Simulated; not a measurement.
# Te2Mo (1T sheet): how robust is the cRPA U?

Wanted: the sensitivity and cost of U and J for Te2Mo (1T sheet).

Program: an electronic-structure code. Level of theory: constrained RPA on PBEsol, plane waves, PAW. Results are calculated unless marked as measured.

### Step 1. The starting structure

The cell holds 3 atoms: 1 Mo and 2 Te. Cell: a = 3.425 Å, b = 3.425 Å, c = 30.489 Å, α = 90.0°, β = 90.0°, γ = 120.0°. Vacuum lies along c.

The structure was relaxed with PBEsol. The structure was generated from a model, not taken from a measurement. The runs that relaxed it are not among those shown. The program's search for lower electronic states was switched off, so nothing shows that the state found is the lowest. Spin-orbit coupling is left out unless a step names it. The default PAW set here is soft_2. Its files were made with PBE. The Coulomb interaction is cut off across the vacuum.

### Step 2. Base: Mo t2g + anion p, bands v7 to c2, 6×6×1 mesh, medium accuracy

Constrained RPA screens the interaction with every transition except those inside the target bands, which a later many-body model would treat itself.

Input file input.yaml:

```yaml
crystal:
  lattice:
    - [0.0, 2.42154491, 2.42154491]
    - [2.42154491, -2.42154491, 0.0]
    - [17.60259385, 17.60259385, -17.60259385]
  atoms:
    - { symbol: Mo, position: [0.0, 0.0, 0.3172382753] }
    - { symbol: Te, position: [0.3333333333, 0.6666666667, 0.3785015769] }
    - { symbol: Te, position: [0.6666666667, 0.3333333333, 0.2559749737] }
  periodic: [true, true, false]
kpoints:
  mp_grid: { grid: [12, 12, 1] }
hamiltonian:
  xc: pbesol
scf:
  occupations: { method: gaussian, width: 0.08 }
  n_extra_bands: 19
  max_iter: 150
  lower_state_search: "off"
output:
  crpa:
    kmesh: [6, 6, 1]
    target_bands: [v7, c2]
    projections:
      - { species: Mo, l: d, shell: 4, orbitals: [dxz, dyz, dxy] }
      - { species: Te, l: p, shell: 5 }
  local_orbitals:
    kmesh: [12, 12, 1]
    orbitals:
      - { species: Mo, l: d, shell: 4, orbitals: [dxz, dyz, dxy] }
      - { species: Te, l: p, shell: 5 }
    window: { bands: [v7, c2] }
    seedname: lo
```

Command:

```sh
dft run input.yaml --threads 4 --pin off --max-ram 14745MiB --backend cpu --events-out ev --progress --plain --runs-dir out
```

Numbers of over 12 decimals in the logs are rounded to 6 here.

The program printed:

```text
scf.n_extra_bands = 19 over 23 filled bands (N_el = 46.0): the run solves 42 bands
Engine: dft, aarch64-unknown-linux-gnu
Pseudopotentials: kind: paw
Pseudopotential: Mo, paw, valence charge 14, recommended cutoff 420 eV (normal), Mo.paw
Pseudopotential: Te, paw, valence charge 16, recommended cutoff 420 eV (normal), Te.paw
Functional definition: PBEsol
  exchange = pbesol_x
  correlation = pbesol_c
Crystal: 3 atoms, lattice volume = 309.658 Å³
Basis set: ecut = 420 eV, 6041 PW (Γ)
Bands: 42, of which v1, the nominal top of the filled ones, is band 23 counted from 1 (22 counted from 0)
Symmetry: 12 space group operations
Space group: P-3m1 (ITA 164), of the structure as read, at distance tolerance 6.8e-5 Å
k-points: 19 of 144
Non-local potential: Mo, projectors of the file, l = 0: 3, l = 1: 2, l = 2: 2, l = 3: 1
Non-local potential: Te, projectors of the file, l = 0: 2, l = 1: 2, l = 2: 2, l = 3: 2
PAW form: soft (Blöchl's): semilocal exchange-correlation on the pseudo side does not see the compensation charge
PAW frozen core: Mo, regenerated for the run's functional, and the local potential with it (the file was generated under x = pbe(κ = 0.804, μ = 0.219515), c = pbe(β = 0.066725))
PAW frozen core: Te, regenerated for the run's functional, and the local potential with it (the file was generated under x = pbe(κ = 0.804, μ = 0.219515), c = pbe(β = 0.066725))
PAW one-centre angular grid: Mo, 590 points (default); XC on 64 Gauss nodes
PAW one-centre angular grid: Te, 590 points (default); XC on 64 Gauss nodes
Initial density: superposition of atomic densities (neutral atoms: chi_scale 0, normalization atom), corrected by the library's trained network
Initial wavefunctions: pseudopotential atomic-orbital guess
Functional: x = pbesol(κ = 0.804, μ = 0.123457), c = pbesol(β = 0.046)
SCF iter   1: F=—  HF=-18700.777348 eV  |F-HF|=—  |Δ(HF+E_count)|=         —  Δρ=2.35e-3  dr2=2.26e-2  ethr=1.77e-3  ⟨swp⟩=13.3  Hψ=6144  notcnv=0  defer=141
preconditioner: auto → LDOS  [insulator: Δε(μ)=0.155 eV  Ē_g=11.792 eV  σ=0.080 eV  W_gap=0.77  n_scr=18 (ndim 8)  ℏωp=9.0 eV  f_vac=0.741  D(μ)=0.96/eV (n_scr^D=6)  ε∞_Penn≈1.6  β→1.0]
SCF iter   2: F=—  HF=-18700.777770 eV  |F-HF|=—  |Δ(HF+E_count)|=   4.22e-4  Δρ=1.66e-3  dr2=1.34e-2  ethr=4.91e-5  ⟨swp⟩=3.5  Hψ=1900  notcnv=0  defer=241
SCF iter   3: F=—  HF=-18700.773663 eV  |F-HF|=—  |Δ(HF+E_count)|=   4.11e-3  Δρ=3.87e-4  dr2=6.39e-4  ethr=2.92e-5  ⟨swp⟩=3.4  Hψ=1444  notcnv=0  defer=241
SCF iter   4: F=—  HF=-18700.773509 eV  |F-HF|=—  |Δ(HF+E_count)|=   1.55e-4  Δρ=6.45e-5  dr2=1.52e-5  ethr=1.39e-6  ⟨swp⟩=3.1  Hψ=1160  notcnv=0  defer=241
SCF iter   5: F=—  HF=-18700.773518 eV  |F-HF|=—  |Δ(HF+E_count)|=   9.39e-6  Δρ=2.08e-5  dr2=5.24e-6  ethr=3.32e-8  ⟨swp⟩=3.9  Hψ=1217  notcnv=0  defer=241
[...]
cRPA screening: q 30/36 (q-point 16)
cRPA screening: q 34/36 (q-point 17)
cRPA screening: q 36/36 (q-point 22)
SCF converged after 7 iterations
Free energy (F): -18700.773519 eV
Harris-Foulkes:  -18700.773519 eV  (|F-HF|=8.34e-9)
Internal energy: -18700.770420 eV  (E = F + TS)
E sigma→0 (E₀):  -18700.771969 eV
Entropy (-TS):   -0.003099 eV (-1.033 meV/atom)
Fermi energy:    -4.239375 eV
--- Per-component energies (eV) ---
  E_band       = -1363.113529
  E_kinetic    = 805.854848
  E_local      = -111210.317837  (includes V_loc(G=0)·N_el)
  E_nonlocal   = -469.536722
  E_hartree    = 55428.020232
  E_xc         = -430.082032
  E_vxc        = -438.042736  (∫ρ·V_xc dr)
  E_paw        = -12314.367336  (= ΣΔE_a)
  E_vpaw       = -907.113324  (= ΣTr[D̂ρ^β])
  E_aug_tail   = -0.000325  (compensation charges beyond the density's cutoff)
  E_ewald      = 49488.699822
  E_core_change = 0.958930  (= ΣΔE_core)
  E_smearing   = -0.003099  (= −TS)
  E_closure    = -0.000000  (closes the sum)
  Σ components = -18700.773519   (vs F -18700.773519, Δ=0.00e0)
--- Band table (eV; the first three rows and the last of 19) ---
  k-point 0: bands = [... 19 lower, -6.6232, -5.7585, -4.9649, -4.9649, -2.4989, -2.4989, -0.6739, -0.4343, ... 15 higher]
  k-point 1: bands = [... 19 lower, -6.4506, -5.7607, -5.1457, -5.0881, -2.9750, -2.4854, -1.1121, -0.5801, ... 15 higher]
  k-point 2: bands = [... 19 lower, -6.5044, -6.0261, -5.4974, -5.2931, -3.6016, -2.5760, -2.1231, -0.8869, ... 15 higher]
  k-point 18: bands = [... 19 lower, -8.1648, -7.3814, -7.3814, -4.1322, -4.1322, -3.4884, -1.7049, -1.7049, ... 15 higher]
  the weakly bound empty levels are not read free of the cell's end (no_gap_told)
--- cRPA (band scheme, projected local orbitals): target bands 17..25 (1-based), 9 Wannier function(s), 6×6×1 mesh, 50 bands' worth read of 55 solved, ecut_chi 136.0 eV, v(q+G=0) probe_charge, pair densities all_electron ---
  χ-basis size per q: N_G = 1109..1155
  window electrons = 14.0000, filled by tetrahedron_uncorrected; constrained ε̄⁻¹(q = 0, 0) head = 0.577254; min gauge Gram eig = 0.2124
  Kanamori averages over each shell's own Wannier functions (sites counted from 0, functions from 1):
  Each shell's averages of U are screened by what lies outside the whole window alone: parameters of one model of all the shells.
    Site 0, 4D, 3 of 5 d orbitals (Wannier functions 1, 2, 3; wannier90's mr 2, 3, 5):
      screened: U = 3.4403 eV, U' = 2.7211 eV, J = 0.3446 eV
      screened, to within: U = 7.0e-3 eV, U' = 7.0e-3 eV, J = 5.6e-4 eV
      bare: V = 12.5022 eV, V' = 11.4981 eV, J = 0.4810 eV
    Site 1, 5P, 3 of 3 p orbitals (Wannier functions 4, 5, 6; wannier90's mr 1, 2, 3):
      screened: U = 3.2015 eV, U' = 2.4736 eV, J = 0.2418 eV
      screened, to within: U = 7.5e-3 eV, U' = 7.5e-3 eV, J = 6.5e-4 eV
      bare: V = 9.1736 eV, V' = 7.7853 eV, J = 0.4161 eV
    Site 2, 5P, 3 of 3 p orbitals (Wannier functions 7, 8, 9; wannier90's mr 1, 2, 3):
      screened: U = 3.2015 eV, U' = 2.4736 eV, J = 0.2418 eV
      screened, to within: U = 7.5e-3 eV, U' = 7.5e-3 eV, J = 6.5e-4 eV
      bare: V = 9.1736 eV, V' = 7.7853 eV, J = 0.4161 eV
  Hermiticity witness max|P − P†| over intra, direct and exchange elements: 1.60e-14 eV (screened), 1.78e-15 eV (bare)
  Reality witness max|Im| over intra, direct and exchange elements: 1.46e-12 eV (screened), 3.76e-12 eV (bare)
```

Wall time 7.4 min (4 threads of Arm Neoverse V1, shared host); peak memory 2.1 GiB.

Numbers from this step:

* U: 3.440 eV
* U prime (inter-orbital): 2.721 eV
* J: 0.3446 eV
* bare V: 12.50 eV
* bare J: 0.4810 eV
* stated bound on U: 0.006971 eV
* U over bare V: 0.2752
* electrons in the window: 14.00
* head of the constrained inverse dielectric matrix: 0.5773
* least eigenvalue of the projection's overlap: 0.2124
* target functions: 9
* bands in the sums: 50
* r.m.s. miss of the model bands: 0.007437 eV
* width of the target bands: 8.334 eV
* weight of the projected orbitals in the window: 0.9459

On the Mo t2g shell, screening brings the on-site interaction from 12.5 eV down to U = 3.44 eV.

### Step 3. Changed: 3×3×1 mesh

input.yaml: that of step 2 with these lines changed.

```diff
@@ -21,3 +21,3 @@
   crpa:
-    kmesh: [6, 6, 1]
+    kmesh: [3, 3, 1]
     target_bands: [v7, c2]
@@ -26,8 +26 @@
       - { species: Te, l: p, shell: 5 }
-  local_orbitals:
-    kmesh: [12, 12, 1]
-    orbitals:
-      - { species: Mo, l: d, shell: 4, orbitals: [dxz, dyz, dxy] }
-      - { species: Te, l: p, shell: 5 }
-    window: { bands: [v7, c2] }
-    seedname: lo
```

The program printed:

```text
[...]
Crystal: 3 atoms, lattice volume = 309.658 Å³
Basis set: ecut = 420 eV, 6041 PW (Γ)
Bands: 42, of which v1, the nominal top of the filled ones, is band 23 counted from 1 (22 counted from 0)
Symmetry: 12 space group operations
[...]
k-points: 19 of 144
[...]
SCF iter   1: F=—  HF=-18700.777348 eV  |F-HF|=—  |Δ(HF+E_count)|=         —  Δρ=2.35e-3  dr2=2.26e-2  ethr=1.77e-3  ⟨swp⟩=13.3  Hψ=6144  notcnv=0  defer=141
[...]
SCF iter   7: F=-18700.773519 eV  HF=-18700.773519 eV  |F-HF|=8.34e-9  |Δ(HF+E_count)|=   4.90e-8  Δρ=1.40e-6  dr2=5.32e-9  ethr=2.17e-10  ⟨swp⟩=20.9  Hψ=6441  notcnv=0
SCF 1 converged in 7 iterations: F = -18700.773519 eV  dr2 = 5.32e-9
[...]
NSCF: frozen V_eff on 3 k-points
[...]
cRPA screening: q 1/9
cRPA screening: q 2/9
cRPA screening: q 6/9 (q-point 5)
cRPA screening: q 8/9 (q-point 6)
SCF converged after 7 iterations
[...]
k-point 18: bands = [... 19 lower, -8.1648, -7.3814, -7.3814, -4.1322, -4.1322, -3.4884, -1.7049, -1.7049, ... 15 higher]
  the weakly bound empty levels are not read free of the cell's end (no_gap_told)
[...]
χ-basis size per q: N_G = 1114..1155
[...]
Site 0, 4D, 3 of 5 d orbitals (Wannier functions 1, 2, 3; wannier90's mr 2, 3, 5):
      screened: U = 3.7191 eV, U' = 3.0036 eV, J = 0.3395 eV
      screened, to within: U = 1.1e-2 eV, U' = 1.1e-2 eV, J = 6.6e-4 eV
      bare: V = 12.5182 eV, V' = 11.5184 eV, J = 0.4752 eV
    Site 1, 5P, 3 of 3 p orbitals (Wannier functions 4, 5, 6; wannier90's mr 1, 2, 3):
      screened: U = 3.5384 eV, U' = 2.8134 eV, J = 0.2407 eV
      screened, to within: U = 1.2e-2 eV, U' = 1.2e-2 eV, J = 8.1e-4 eV
      bare: V = 9.2952 eV, V' = 7.9072 eV, J = 0.4113 eV
    Site 2, 5P, 3 of 3 p orbitals (Wannier functions 7, 8, 9; wannier90's mr 1, 2, 3):
      screened: U = 3.5384 eV, U' = 2.8134 eV, J = 0.2407 eV
      screened, to within: U = 1.2e-2 eV, U' = 1.2e-2 eV, J = 8.1e-4 eV
      bare: V = 9.2952 eV, V' = 7.9072 eV, J = 0.4113 eV
[...]
[key lines of the parts left out:]
Free energy (F): -18700.773519 eV
Fermi energy:    -4.239375 eV
```

Run time: 67 s. Hardware: 4 threads; peak memory 1.9 GiB; 4.2 min of CPU time.

Numbers from this step:

* U: 3.719 eV
* U prime (inter-orbital): 3.004 eV
* J: 0.3395 eV
* bare V: 12.52 eV
* bare J: 0.4752 eV
* stated bound on U: 0.01097 eV
* U over bare V: 0.2971
* electrons in the window: 14.00
* head of the constrained inverse dielectric matrix: 0.6155
* least eigenvalue of the projection's overlap: 0.2124
* target functions: 9
* bands in the sums: 50
* width of the target bands: 8.334 eV
* weight of the projected orbitals in the window: 0.9459

On the Mo t2g shell, screening brings the on-site interaction from 12.5 eV down to U = 3.72 eV.

### Step 4. Changed: accuracy low

input.yaml: that of step 3 with these lines changed.

```diff
@@ -21,3 +21,3 @@
   crpa:
-    kmesh: [3, 3, 1]
+    kmesh: [6, 6, 1]
     target_bands: [v7, c2]
@@ -26 +26,2 @@
       - { species: Te, l: p, shell: 5 }
+    accuracy: low
```

The program printed:

```text
[...]
Crystal: 3 atoms, lattice volume = 309.658 Å³
Basis set: ecut = 420 eV, 6041 PW (Γ)
Bands: 42, of which v1, the nominal top of the filled ones, is band 23 counted from 1 (22 counted from 0)
Symmetry: 12 space group operations
[...]
k-points: 19 of 144
[...]
screened: U = 3.2017 eV, U' = 2.4741 eV, J = 0.2417 eV
      screened, to within: U = 5.4e-2 eV, U' = 5.4e-2 eV, J = 4.2e-3 eV
      bare: V = 9.1736 eV, V' = 7.7853 eV, J = 0.4161 eV
    Site 2, 5P, 3 of 3 p orbitals (Wannier functions 7, 8, 9; wannier90's mr 1, 2, 3):
      screened: U = 3.2017 eV, U' = 2.4741 eV, J = 0.2417 eV
      screened, to within: U = 5.4e-2 eV, U' = 5.4e-2 eV, J = 4.2e-3 eV
      bare: V = 9.1736 eV, V' = 7.7853 eV, J = 0.4161 eV
[...]
[key lines of the parts left out:]
SCF converged after 7 iterations
Free energy (F): -18700.773519 eV
Fermi energy:    -4.239375 eV
```

Run time: 6.5 min. Hardware: 4 threads; peak memory 2 GiB.

This step gave:

```
U                                                 : 3.440 eV
U prime (inter-orbital)                           : 2.721 eV
J                                                 : 0.3445 eV
bare V                                            : 12.50 eV
bare J                                            : 0.4810 eV
stated bound on U                                 : 0.05714 eV
U over bare V                                     : 0.2752
electrons in the window                           : 14.00
head of the constrained inverse dielectric matrix : 0.5773
least eigenvalue of the projection's overlap      : 0.2124
target functions                                  : 9
bands in the sums                                 : 50
width of the target bands                         : 8.334 eV
weight of the projected orbitals in the window    : 0.9459
```

On the Mo t2g shell, screening brings the on-site interaction from 12.5 eV down to U = 3.44 eV.

### Step 5. Changed: sums over states on smooth products

input.yaml: that of step 4 with these lines changed.

```diff
@@ -26,2 +26,5 @@
       - { species: Te, l: p, shell: 5 }
-    accuracy: low
+    accuracy: sum_over_states
+    pair_densities: pseudo
+    n_empty_bands: 46
+    ecut_chi: 136
```

The program printed:

```text
[...]
Crystal: 3 atoms, lattice volume = 309.658 Å³
Basis set: ecut = 420 eV, 6041 PW (Γ)
Bands: 42, of which v1, the nominal top of the filled ones, is band 23 counted from 1 (22 counted from 0)
Symmetry: 12 space group operations
[...]
k-points: 19 of 144
[...]
screened: U = 3.5700 eV, U' = 2.7181 eV, J = 0.4084 eV
      bare: V = 12.5022 eV, V' = 11.4981 eV, J = 0.4810 eV
    Site 1, 5P, 3 of 3 p orbitals (Wannier functions 4, 5, 6; wannier90's mr 1, 2, 3):
      screened: U = 3.3508 eV, U' = 2.4953 eV, J = 0.2847 eV
      bare: V = 9.1736 eV, V' = 7.7853 eV, J = 0.4161 eV
    Site 2, 5P, 3 of 3 p orbitals (Wannier functions 7, 8, 9; wannier90's mr 1, 2, 3):
      screened: U = 3.3508 eV, U' = 2.4953 eV, J = 0.2847 eV
      bare: V = 9.1736 eV, V' = 7.7853 eV, J = 0.4161 eV
[...]
[key lines of the parts left out:]
SCF converged after 7 iterations
Free energy (F): -18700.773519 eV
Fermi energy:    -4.239375 eV
```

The job ended after 42 s (4 threads; peak memory 0.93 GiB; 2.7 min of CPU time).

This variant gives U = 3.57 eV against 3.44 eV. It is a finite sum over empty states with no bound on its error and stays out of the table below.

### Step 6. Changed: a keyword of another program

input.yaml: that of step 5 with these lines changed.

```diff
@@ -26,5 +26,2 @@
       - { species: Te, l: p, shell: 5 }
-    accuracy: sum_over_states
-    pair_densities: pseudo
-    n_empty_bands: 46
-    ecut_chi: 136
+    LDISENTANGLED: 1
```

The program printed:

```text
Error: YAML parse error: error: line 27 column 5: unknown field `LDISENTANGLED`, expected one of accuracy, bounded_pairs, pair_densities, n_empty_bands, n_guard_bands, ecut_chi, kmesh, target_bands, projections
  --> <input>:27:5
   |
25 |       - { species: Mo, l: d, shell: 4, orbitals: [dxz, dyz, dxy] }
26 |       - { species: Te, l: p, shell: 5 }
27 |     LDISENTANGLED: 1
   |     ^ unknown field `LDISENTANGLED`, expected one of accuracy, bounded_pairs, pair_densities, n_empty_bands, n_guard_bands, ecut_chi, kmesh, target_bands, projections
```

Run time: 0.02 s. Hardware: 4 threads; peak memory 0.023 GiB.

The input was rejected at the start.

The program's message: “Error: YAML parse error: error: line 27 column 5: unknown field `LDISENTANGLED`, expected one of accuracy, bounded_pairs, pair_densities, n_empty_bands, n_guard_bands, ecut_chi, kmesh, target_bands, p …”

The fault put into this input: a keyword of another program.

(Continued in part 2 of 2.)

[Paths, hosts, dates, memory and timing lines, banners, echoed tables and standing remarks are left out of the program output.]

[Logs are printed without paths, hosts, clocks, repeated set-up lines and the standing remarks that a program may print on its own settings, such as how far it seeks lower states.]

[Runs of the session that timed out or met a known fault of the program may be left out.]

[Hosts, paths, dates, database ids (printed as entryN), source tags and the programs' standing remarks are cut or masked in the printed files.]
